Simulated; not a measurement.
Level of theory: DFT PBE, scalar-relativistic, plane waves, PAW. Settings: cutoff 420 eV, Γ-centred meshes spaced at most about 0.3 Å⁻¹, and about 0.25 Å⁻¹ or finer for metals (2π included), Gaussian smearing. No spin polarisation.

Each guess is relaxed in cell and atoms at zero pressure, on a coarse mesh first where it starts far from rest and then on a converged one. The steps can't lower the symmetry of the start, but it can rise. Energies are static (0 K, no zero-point motion).

Two unrelaxed guesses for Cs₃LaF₂:

Guess 1.

```
CELL_PARAMETERS angstrom
6.99621 0.00000 0.00000
-3.49810 6.05890 0.00000
0.00000 0.00000 10.56698
ATOMIC_POSITIONS crystal
Cs 0.50000 0.00000 0.00000
Cs 0.00000 0.50000 0.00000
Cs 0.50000 0.50000 0.00000
La 0.00000 0.00000 0.50000
F 0.33333 0.66667 0.50000
F 0.66667 0.33333 0.50000
```

Guess 2.

```
CELL_PARAMETERS angstrom
5.92165 0.00000 0.00000
0.00000 5.92165 0.00000
0.00000 0.00000 5.87237
ATOMIC_POSITIONS crystal
Cs 0.00000 0.50000 0.00000
Cs 0.50000 0.00000 0.00000
Cs 0.50000 0.50000 0.50000
La 0.50000 0.50000 0.00000
F 0.00000 0.00000 0.50000
F 0.00000 0.00000 0.00000
```

Question: Where do they end, and which end is lower?

Answer: Guess 1 ends lower, by 0.90 eV/atom. Guess 1: P6/mmm at 74.7 Å³/atom → P6/mmm at 38.5 Å³/atom; Guess 2: P4/mmm at 34.3 Å³/atom → P4/mmm at 52.6 Å³/atom. Counting F atoms around Cs and La (those within 1.25 times the shortest such distance or 1.15 times the sum of covalent radii, 1.27 where that leaves under three; the shortest distance is added where it exceeds 1.18 times the sum of covalent radii; a slash parts the counts of unlike sites), the end of guess 1 has Cs 4, La 6 from 4.9 Å and the end of guess 2 has Cs 2/4 from 4.3 Å, La 4 from 4.3 Å. End of guess 1. Conventional cell: a = 8.466 Å, c = 3.720 Å. Cs is surrounded by 4 F at 3.07 Å, 2 Cs at 3.72 Å, 4 Cs at 4.23 Å and 4 La at 4.62 Å; around La lie 2 La at 3.72 Å and 12 Cs at 4.62 Å; around F lie 6 Cs at 3.07 Å and 2 F at 3.72 Å. End of guess 2. Conventional cell: a = 6.075 Å, c = 8.553 Å. Cs on a site of symmetry mmm is surrounded by 2 F at 3.04 Å, 2 La at 3.04 Å, 4 Cs at 4.30 Å, 4 Cs at 5.25 Å and 4 F at 5.25 Å; La is surrounded by 4 Cs at 3.04 Å, 2 Cs at 4.28 Å and 4 F at 4.30 Å; F on its first site has 2 F at 4.28 Å and 4 Cs at 4.30 Å (long against the sum of covalent radii); 2 more sites not described.

Ends held by symmetry can be saddle points. Neither end is the lowest form computed: that has space group P4mm (No. 99) and lies 85 meV/atom below the better end. Some candidate types were left out of the draw beforehand, so a known form may be missing.
